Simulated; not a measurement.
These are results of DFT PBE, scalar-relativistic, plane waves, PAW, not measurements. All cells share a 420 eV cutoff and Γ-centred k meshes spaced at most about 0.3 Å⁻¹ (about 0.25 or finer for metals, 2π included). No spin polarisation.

All energies are static (0 K, no zero-point motion).

Two relaxed structures of Zn3In4O:

A.

```yaml
crystal:
  lattice:
    - [4.67415, -5.48387, 0.00000]
    - [4.67415, 5.48387, 0.00000]
    - [0.00000, 0.00000, 3.28978]
  atoms:
    - { symbol: Zn, position: [0.50000, 0.50000, 0.00000] }
    - { symbol: Zn, position: [0.00000, 0.50000, 0.50000] }
    - { symbol: Zn, position: [0.50000, 0.00000, 0.50000] }
    - { symbol: In, position: [0.23501, 0.76499, 0.00000] }
    - { symbol: In, position: [0.80909, 0.80909, 0.50000] }
    - { symbol: In, position: [0.19091, 0.19091, 0.50000] }
    - { symbol: In, position: [0.76499, 0.23501, 0.00000] }
    - { symbol: O, position: [0.00000, 0.00000, 0.00000] }
```

B.

```yaml
crystal:
  lattice:
    - [3.27105, 0.00000, 0.00000]
    - [0.00000, 3.27105, 0.00000]
    - [0.00000, 0.00000, 16.72794]
  atoms:
    - { symbol: Zn, position: [0.00000, 0.00000, 0.50000] }
    - { symbol: Zn, position: [0.00000, 0.00000, 0.77053] }
    - { symbol: Zn, position: [0.00000, 0.00000, 0.22947] }
    - { symbol: In, position: [0.50000, 0.00000, 0.90787] }
    - { symbol: In, position: [0.50000, 0.00000, 0.36414] }
    - { symbol: In, position: [0.00000, 0.50000, 0.63585] }
    - { symbol: In, position: [0.00000, 0.50000, 0.09213] }
    - { symbol: O, position: [0.00000, 0.00000, 0.00000] }
```

Question: Which is lower in energy, and by how much?

Answer: A is lower, by 25 meV/atom. A has space group Cmmm (No. 65), 21.1 Å³/atom and no gap on its mesh; B has space group P-4m2 (No. 115), 22.4 Å³/atom and no gap. Counting In or Zn atoms around O (for each partner element, those within 1.25 times its shortest distance or 1.15 times the sum of covalent radii, where it is the nearest in units of that sum or under 1.3), A has O 6 and B has O 4. The denser one is the lower, and pressure would at first widen the difference. In A, Zn on a site of symmetry mmm is surrounded by 2 In at 2.91 Å, 2 Zn at 3.29 Å and 4 In at 3.32 Å; In on a site of symmetry m2m has 1 O at 2.58 Å, 5 Zn at 2.86–2.91 Å and 2 In at 3.29 Å; around O lie 4 In at 2.43 Å and 2 In at 2.58 Å; 2 more sites not described. In B, Zn on a site of symmetry -4m2 is surrounded by 4 In at 2.80 Å and 4 Zn at 3.27 Å; In on its first site is surrounded by 2 O at 2.25 Å, 2 Zn at 2.82 Å and 4 In at 3.27 Å; around O lie 4 In at 2.25 Å; 2 more sites not described. Both come from invented guesses. The lowest form computed isn't among them: it has space group P3m1 (No. 156), 20.9 Å³/atom and lies 83 meV/atom below the best shown.

For metals, differences of a few meV/atom aren't resolved. Cells relaxed within their symmetry can be saddle points. Some types were kept out of the candidates beforehand, so the set may lack a known form.
